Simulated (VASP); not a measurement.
Set up this calculation in VASP 6.6.1, as the native input.

| Quantity | Value |
| --- | --- |
| Task | relaxation of the atoms |
| Functional | PBE |
| Potentials or basis | VASP PAW PBE potentials, release 64 (Ga_d, As) |
| Cutoff | 320 eV |
| k mesh | 5 × 4 × 1 |
| Occupations | gaussian, width 0.05 eV |
| Spin | no spin polarisation |
| Further INCAR settings | ALGO = Normal; EDIFF = 1e-06; IBRION = 2; EDIFFG = -0.02; NSW = 60 |

The structure of GaAs lies in POSCAR:

```
GaAs
1.0
    3.9972746340      0.0000000000      0.0000000000
    0.0000000000      5.6530000000      0.0000000000
    0.0000000000      0.0000000000     29.9890985362
Ga As
9 9
Direct
    0.0000000000      0.0000000000      0.2334181533
    0.5000000000      0.5000000000      0.3000636150
    0.0000000000      0.0000000000      0.3667090767
    0.5000000000      0.5000000000      0.4333545383
    0.0000000000      0.0000000000      0.5000000000
    0.5000000000      0.5000000000      0.5666454617
    0.0000000000      0.0000000000      0.6332909233
    0.5000000000      0.5000000000      0.6999363850
    0.0000000000      0.0000000000      0.7665818467
    0.5000000000      0.2500000000      0.2334181533
    0.0000000000      0.7500000000      0.3000636150
    0.5000000000      0.2500000000      0.3667090767
    0.0000000000      0.7500000000      0.4333545383
    0.5000000000      0.2500000000      0.5000000000
    0.0000000000      0.7500000000      0.5666454617
    0.5000000000      0.2500000000      0.6332909233
    0.0000000000      0.7500000000      0.6999363850
    0.5000000000      0.2500000000      0.7665818467
```

One way to write it, as run:

INCAR

```
PREC     = Accurate       # precision mode
ENCUT    = 320            # plane-wave cutoff, eV
EDIFF    = 1E-6           # SCF threshold, eV
ISMEAR   = 0              # smearing method
SIGMA    = 0.05           # smearing width, eV
LREAL    = F              # projectors in reciprocal space
LASPH    = T              # aspherical terms in the spheres
NELM     = 100            # most SCF steps
ALGO     = Normal         # electronic algorithm
ISIF     = 2              # what is computed and relaxed
LWAVE    = F              # write WAVECAR
LCHARG   = F              # write CHGCAR
GGA      = PE             # functional
IBRION   = 2              # ionic algorithm
NSW      = 60             # ionic steps
EDIFFG   = -0.02          # ionic threshold
```

KPOINTS

```
Automatic mesh
0
Gamma
  5 4 1
```

Potentials or basis: VASP PAW PBE potentials, release 64 (Ga_d, As).

The run is started by

```console
$ cat potpaw_PBE.64/Ga_d/POTCAR potpaw_PBE.64/As/POTCAR > POTCAR
$ mpirun -np 1 vasp_std > vasp.out
```

Results of the run:

```yaml
Energy_gained_by_relaxing: 83.8 meV/atom
Ionic_steps: 24
Largest_force_after_relaxing: 0.018 eV/Å
Band_gap_on_the_k_mesh: 0.71 eV, direct
```

It took 2.8 h on 1 thread of AMD EPYC 7R43 64-Core Processor (Zen 3), with other jobs on the host, peak memory 0.57 GiB.
